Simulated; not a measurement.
**Calculated with an electronic-structure code: YSi₂Rh₂, settings compared**

Launch command:

```bash
dft run input.yaml --threads 1 --pin off --max-ram 2560MiB --backend cpu --events-out ev --progress --plain --runs-dir out
```

Input:

```yaml
crystal:
  lattice:
    - [0.0, 4.200145, 0.0]
    - [4.200145, 0.0, 0.0]
    - [2.100073, 2.100073, -4.81955]
  atoms:
    - { symbol: "Y", position: [0.0, 0.0, 0.0] }
    - { symbol: Rh, position: [0.75, 0.25, 0.5] }
    - { symbol: Rh, position: [0.25, 0.75, 0.5] }
    - { symbol: Si, position: [0.375, 0.375, 0.25] }
    - { symbol: Si, position: [0.625, 0.625, 0.75] }
  symmetry: { tolerance: 0.0003 }
kpoints:
  mp_grid: { grid: [5, 5, 5], shift: [0, 0, 0] }
magnetization:
  spin_polarized: false
scf:
  occupations: { method: fermi_dirac }
hamiltonian:
  pseudopotentials: { kind: paw }
  xc: pbe
basis:
  ecutwfc: 420
output:
  forces: true
  stress: true
  eigenvalues: true
relax:
  max_steps: 40
  cell: {}
```

Origin of the cell: a known structure type with other elements, at an estimated volume, so it need not be a known compound.

The smearing width isn't typed, so it takes its default of 0.1 eV.

Output of this run (shortened):

```
Pseudopotentials: kind: paw
Pseudopotential: Y, paw, valence charge 11, recommended cutoff 420 eV (normal), Y.paw
Pseudopotential: Rh, paw, valence charge 17, recommended cutoff 420 eV (normal), Rh.paw
Pseudopotential: Si, paw, valence charge 4, recommended cutoff 420 eV (normal), Si.paw
Functional definition: PBE
  exchange = pbe_x(kappa = kappa, mu = beta*pi^2/3)
  correlation = pbe_c(beta = beta)
Crystal: 5 atoms, lattice volume = 85.023 Å³
Basis set: ecut = 420 eV, 1661 PW (Γ), exchange–correlation on 60×60×80 points (8 copies of the dense FFT grid, shifted against one another)
Bands: 32, of which v1, the nominal top of the filled ones, is band 27 counted from 1 (26 counted from 0)
Symmetry: 16 space group operations
Space group: I4/mmm (ITA 139), of the structure as read, at distance tolerance 1.3e-3 Å
[… 7 lines left out …]
Initial density: superposition of atomic densities (neutral atoms: chi_scale 0, normalization atom), corrected by the library's trained network
Functional: x = pbe(κ = 0.804, μ = 0.219515), c = pbe(β = 0.066725)
SCF iter   1: F=—  HF=-17931.573045 eV  Δρ=3.56e-3  dr2=1.11e-2
SCF iter   2: F=—  HF=-17931.572983 eV  Δρ=1.85e-3  dr2=5.22e-3
SCF iter   3: F=—  HF=-17931.571739 eV  Δρ=5.63e-4  dr2=3.57e-4
SCF iter   4: F=—  HF=-17931.571644 eV  Δρ=2.16e-4  dr2=6.87e-5
SCF iter   5: F=—  HF=-17931.571630 eV  Δρ=7.04e-5  dr2=3.07e-6
SCF iter   6: F=—  HF=-17931.571631 eV  Δρ=1.30e-5  dr2=1.32e-7
SCF iter   7: F=-17931.571631 eV  HF=-17931.571631 eV  Δρ=3.38e-6  dr2=7.34e-9
relax step   1: F+E_penalty+E_count = -17931.571631 eV  Δ(F+E_penalty+E_count) = +0.000e0 eV  max|allowed force component| = 7.147e-2 eV/Å  Δτ_max = 0.0000 Å  P = -3.924 GPa  Ω = 85.023 Å³  ( […]
relax step   2: F+E_penalty+E_count = -17931.712757 eV  Δ(F+E_penalty+E_count) = -1.411e-1 eV  max|allowed force component| = 4.295e-1 eV/Å  Δτ_max = 0.0562 Å  P = +1.713 GPa  Ω = 81.290 Å³ […]
relax step   3: F+E_penalty+E_count = -17931.740004 eV  Δ(F+E_penalty+E_count) = -2.725e-2 eV  max|allowed force component| = 8.328e-2 eV/Å  Δτ_max = 0.0250 Å  P = -0.526 GPa  Ω = 82.655 Å³ […]
relax step   4: F+E_penalty+E_count = -17931.741956 eV  Δ(F+E_penalty+E_count) = -1.952e-3 eV  max|allowed force component| = 5.073e-2 eV/Å  Δτ_max = 0.0001 Å  P = -0.161 GPa  Ω = 82.478 Å³ […]
relax step   5: F+E_penalty+E_count = -17931.742168 eV  Δ(F+E_penalty+E_count) = -2.120e-4 eV  max|allowed force component| = 1.032e-2 eV/Å  Δτ_max = 0.0016 Å  P = -0.013 GPa  Ω = 82.428 Å³ […]
relax step   6: F+E_penalty+E_count = -17931.742174 eV  Δ(F+E_penalty+E_count) = -5.683e-6 eV  max|allowed force component| = 5.982e-4 eV/Å  Δτ_max = 0.0005 Å  P = +0.000 GPa  Ω = 82.428 Å³ […]
relax step   7: F+E_penalty+E_count = -17931.741442 eV  Δ(F+E_penalty+E_count) = +7.321e-4 eV  max|allowed force component| = 6.256e-5 eV/Å  Δτ_max = 0.0000 Å  P = +0.006 GPa  Ω = 82.428 Å³  stress off target by 1.97e-2 GPa […]
SCF 7 converged in 6 iterations: F = -17931.741442 eV  dr2 = 3.47e-12
basis re-selected at this cell: Δ(F+E_penalty+E_count) = +7.321e-4 eV, ΔP = +0.006 GPa vs the last step (what re-selecting the basis moved, of the pressure what is left beyond the Pulay corre […]
SCF converged after 6 iterations
Free energy (F): -17931.741442 eV
Harris-Foulkes:  -17931.741442 eV  (|F-HF|=3.64e-12)
Internal energy: -17931.666606 eV  (E = F + TS)
E sigma→0 (E₀):  -17931.704024 eV
Entropy (-TS):   -0.074836 eV (-14.967 meV/atom)
Fermi energy:    14.869773 eV
--- Per-component energies (eV) ---
  E_band       = -417.886758
  E_kinetic    = 1542.259671
  E_local      = -5518.288408  (includes V_loc(G=0)·N_el)
  E_nonlocal   = 807.543156
  E_hartree    = 2104.315332
  E_xc         = -732.940750
  E_vxc        = -857.035458  (∫ρ·V_xc dr)
  E_paw        = -11024.907322  (= ΣΔE_a)
  E_vpaw       = -600.998221  (= ΣTr[D̂ρ^β])
  E_aug_tail   = 0.001805  (compensation charges beyond the density's cutoff)
  E_ewald      = -5109.650089
  E_smearing   = -0.074836  (= −TS)
  Σ components = -17931.741442   (vs F -17931.741442, Δ=0.00e0)
--- Forces (eV/Å), atoms counted from 1 ---
  atom   1  Y     -0.000000    -0.000000     0.000000
  atom   2  Rh    -0.000000     0.000000    -0.000000
  atom   3  Rh     0.000000    -0.000000     0.000000
  atom   4  Si     0.000000     0.000000    -0.000063
  atom   5  Si    -0.000000    -0.000000     0.000063
  max |Σ_I F_I| component: 4.34e-18 eV/Å
--- Stress (GPa, compression-positive) ---
       -0.000776      -0.000000      -0.000000
       -0.000000      -0.000776      -0.000000
       -0.000000      -0.000000       0.019683
  P = ⅓ Tr σ = 0.0060 GPa (0.060 kbar)
--- Relaxed structure (6 steps of the walk, 6 accepted, 1 SCFs on fresh bases) ---
  F+E_penalty+E_count = -17931.741442 eV   max|allowed force component| = 6.256e-5 eV/Å   (the final SCF, on the basis selected at the relaxed cell)
  cell:  # Å, volume = 82.4284 Å³
    - [-5.463e-15, 4.057616, 2.104e-7]
    - [4.057616, -5.463e-15, 2.104e-7]
    - [2.028808, 2.028808, -5.006513]
  atoms:
    - { symbol: Y, position: [1.372e-19, 1.372e-19, -2.744e-19] }
    - { symbol: Rh, position: [0.750000, 0.250000, 0.500000] }
    - { symbol: Rh, position: [0.250000, 0.750000, 0.500000] }
    - { symbol: Si, position: [0.378029, 0.378029, 0.243941] }
    - { symbol: Si, position: [0.621971, 0.621971, 0.756059] }
```

The same input was run again with these changes:

1. `basis.ecutwfc` 420 → "300 eV"
2. `basis.ecutwfc` 420 → "400 eV"; `scf.occupations.width` default → 0.1
3. `scf.algorithm` default → density_mixing; `scf.occupations.method` fermi_dirac → tetrahedron; `relax.f_tol` default → 0.005; `relax.max_displacement` default → 0.3
4. `scf.initial_density.chi_scale` default → 0.0

```json
{"run": "base", "end": "converged", "SCF iterations": "44", "volume (Å³/atom)": "16.49", "max force component (eV/Å)": "0.000", "gap on mesh (eV)": "–", "moment (μB)": "–", "ΔE(σ→0) (meV/atom)": "0"}
{"run": "1", "end": "converged", "SCF iterations": "102", "volume (Å³/atom)": "16.50", "max force component (eV/Å)": "0.000", "gap on mesh (eV)": "–", "moment (μB)": "–", "ΔE(σ→0) (meV/atom)": "78.81"}
{"run": "2", "end": "converged", "SCF iterations": "58", "volume (Å³/atom)": "16.49", "max force component (eV/Å)": "0.000", "gap on mesh (eV)": "–", "moment (μB)": "–", "ΔE(σ→0) (meV/atom)": "0.51"}
{"run": "3", "end": "converged", "SCF iterations": "56", "volume (Å³/atom)": "16.49", "max force component (eV/Å)": "0.001", "gap on mesh (eV)": "–", "moment (μB)": "–", "ΔE(σ→0) (meV/atom)": "0.03"}
{"run": "4", "end": "converged", "SCF iterations": "44", "volume (Å³/atom)": "16.49", "max force component (eV/Å)": "0.000", "gap on mesh (eV)": "–", "moment (μB)": "–", "ΔE(σ→0) (meV/atom)": "0.00"}
```

Energies are compared only where functional, datasets, charge and starting cell are the same.

Not properties of the system: run 1 (too coarse or loose: `basis.ecutwfc` = "300 eV").

Caveats of the base run: no moments, though an odd count or open d shells may carry them; the k mesh is coarse if the cell is a metal; the relaxation held the start's symmetry, so the end may be a saddle point.

Run 1: the cutoff lies below the datasets' advice.
Run 2: the cutoff lies below the datasets' advice.
Run 3: forces and stress under tetrahedra may miss the slope of the energy.

The base run took 12 s on 1 thread of Intel(R) Xeon(R) 6975P-C (Granite Rapids), on a shared host, peak memory 0.44 GiB, from the program's own first density.
